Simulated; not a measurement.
Single sheet of GeSe (a trial structure of the puckered type):

```
CELL_PARAMETERS angstrom
4.23589 0.00000 0.00000
0.00000 3.96142 0.00000
0.00000 0.00000 30.00000
ATOMIC_POSITIONS crystal
Ge 0.07066 0.25000 0.54033
Ge 0.57066 0.75000 0.45967
Se 0.48934 0.75000 0.54338
Se 0.98934 0.25000 0.45662
```

Computed with DFT PBE+D3(BJ), scalar-relativistic, plane waves, PAW. Plane waves to 420 eV, a k mesh through Γ of 6×8×1 on the computed 8-atom cell and Gaussian smearing (0.02 eV); no spin polarisation. The sheet is isolated along c (Coulomb cut-off).

Two copies are stacked at this cell; shifts count in fractions of a and b, turns are about the origin, and heights relax. Binding counts from two free sheets, negative where bound; one atom of each layer keeps its place in the plane.

Question: What binding, spacing and gap does each stacking have?

Answer:
```json
{"stacking": "Upper layer shifted by (0, 0)", "binding (meV/Å²)": "-29.6", "centre to centre (Å)": "5.80", "between outer atoms (Å)": "3.17", "gap (mesh and path)": "1.00 eV"}
{"stacking": "Upper layer shifted by (0.5, 0.5)", "binding (meV/Å²)": "-20.7", "centre to centre (Å)": "6.04", "between outer atoms (Å)": "3.51", "gap (mesh and path)": "0.88 eV"}
{"stacking": "Upper layer shifted by (0.5, 0)", "binding (meV/Å²)": "-29.0", "centre to centre (Å)": "5.63", "between outer atoms (Å)": "3.09", "gap (mesh and path)": "1.03 eV"}
{"stacking": "Upper layer shifted by (0, 0.5)", "binding (meV/Å²)": "-31.0", "centre to centre (Å)": "5.58", "between outer atoms (Å)": "3.04", "gap (mesh and path)": "1.11 eV"}
{"stacking": "Upper layer turned by 180 degrees and shifted by (0, 0)", "binding (meV/Å²)": "-28.8", "centre to centre (Å)": "5.66", "between outer atoms (Å)": "3.11", "gap (mesh and path)": "0.97 eV"}
{"stacking": "Upper layer turned by 180 degrees and shifted by (0.5, 0.5)", "binding (meV/Å²)": "-30.9", "centre to centre (Å)": "5.56", "between outer atoms (Å)": "2.98", "gap (mesh and path)": "1.01 eV"}
{"stacking": "Upper layer turned by 180 degrees and shifted by (0.5, 0)", "binding (meV/Å²)": "-23.3", "centre to centre (Å)": "5.93", "between outer atoms (Å)": "3.39", "gap (mesh and path)": "0.96 eV"}
{"stacking": "Upper layer turned by 180 degrees and shifted by (0, 0.5)", "binding (meV/Å²)": "-26.7", "centre to centre (Å)": "5.86", "between outer atoms (Å)": "3.22", "gap (mesh and path)": "0.93 eV"}
```

An atom lies near a switch of its D3 coefficient C6 between reference coordination numbers, so the dispersion energy changes steeply there and can make or shift the minimum.

Wall time of the runs, where recorded: PBE+D3(BJ) cell relaxation (4 atoms), 85 s on 2 threads of Intel Xeon Platinum 8259CL (Skylake/Cascade Lake); PBE+D3(BJ) relaxation (8 runs, 8 atoms), 5 to 7 min each on 2 threads of Arm Neoverse V2. Launch command: `dft run input.yaml --threads 2 --pin off --max-ram 5120MiB --backend cpu --events-out ev --progress --plain --runs-dir out`. This isn't a like-for-like benchmark. The hosts were shared, so the times are rough. The program was a development build.
